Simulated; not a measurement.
# Al3BP4: which arrangement of Al and B?

The calculation used DFT PBE, scalar-relativistic, plane waves, PAW. All cells share a 420 eV cutoff and Γ-centred k meshes spaced about 0.3 Å⁻¹ or finer (0.25 for metals, 2π included). No spin polarisation.

These are static total energies at zero pressure. Each row is a relaxed arrangement of Al and B on shared sites of the zinc blende type. The column n gives the unlike atoms among the 12 nearest shared sites, averaged over those sites; energies count from the lowest row.

| row | space group | source | atoms | n (of 12) | V (Å³/atom) | gap on mesh (eV) | ΔE (meV/atom) |
| --- | --- | --- | --- | --- | --- | --- | --- |
| 1 | R3m (No. 160) | invented | 8 | 3.00 | 18.64 | 1.11 | 89 |
| 2 | P-4m2 (No. 115) | invented | 8 | 4.00 | 18.44 | 0.97 | ? |
| 3 | Pmm2 (No. 25) | invented | 8 | 5.00 | 18.37 | 0.99 | 33 |
| 4 | P-43m (No. 215) | invented | 8 | 6.00 | 18.37 | 1.04 | 47 |
| 5 | I-42m (No. 121) | invented | 8 | 6.00 | 18.27 | 1.14 | 0 |

The cell of row 2:

```xyz
8
Lattice="3.6887 0.0000 0.0000 0.0000 3.6887 0.0000 0.0000 0.0000 10.8421" Properties=species:S:1:pos:R:3 pbc="T T T"
Al    1.8443    1.8443    8.3078
Al    0.0000    0.0000    5.4211
Al    1.8443    1.8443    2.5343
B     0.0000    0.0000    0.0000
P     0.0000    1.8443    1.0688
P     1.8443    0.0000    9.7733
P     0.0000    1.8443    6.8658
P     1.8443    0.0000    3.9763
```

Problem. Fit ΔE against n, as a model with nearest pairs alone would have it, and estimate the missing value.

Solution. Over the 4 rows the mean n is 5.0000 and the mean energy is 42.2 meV/atom. The sums of products of deviations are S_xx = 6 and S_xy = -131, so the slope is -131/6 = -21.83 (r = -0.84, rms misfit 17 meV/atom). At 4.00 the line gives 42.2 + (-21.83) × (4.00 − 5.0000) = 64 meV/atom. The computed value is 70 meV/atom, so the line is off by -6 meV/atom, less than the largest miss among the fitted rows (27 meV/atom). Series like this were kept mostly where the rows, the open one included, follow a line; many others don't. The slope is negative: unlike neighbours lower the energy, so Al and B tend to alternate on these sites.

Kohn–Sham gaps at this level usually fall short of measured ones. The lowest form computed is outside the table: Pmn2_1, 8 meV/atom below the lowest row. Only small cells were tried; in real samples the shared sites are often disordered. Some types were kept out of the candidates beforehand, so the set may lack a known form.

Wall time of the runs, where recorded: PBE cell relaxation (12 runs, 8 to 16 atoms), 5.3 s to 2.5 min each on one thread; PBE phonon run, 6.2 min on 3 threads. They ran on Intel Xeon 6975P-C (Granite Rapids). Launch command of the longest: `dft run input.yaml --threads 3 --pin off --max-ram 7680MiB --backend cpu --events-out ev --progress --plain --runs-dir out`. The times give a sense of scale, and aren't a controlled comparison. The hosts were shared, and the program was a development build.
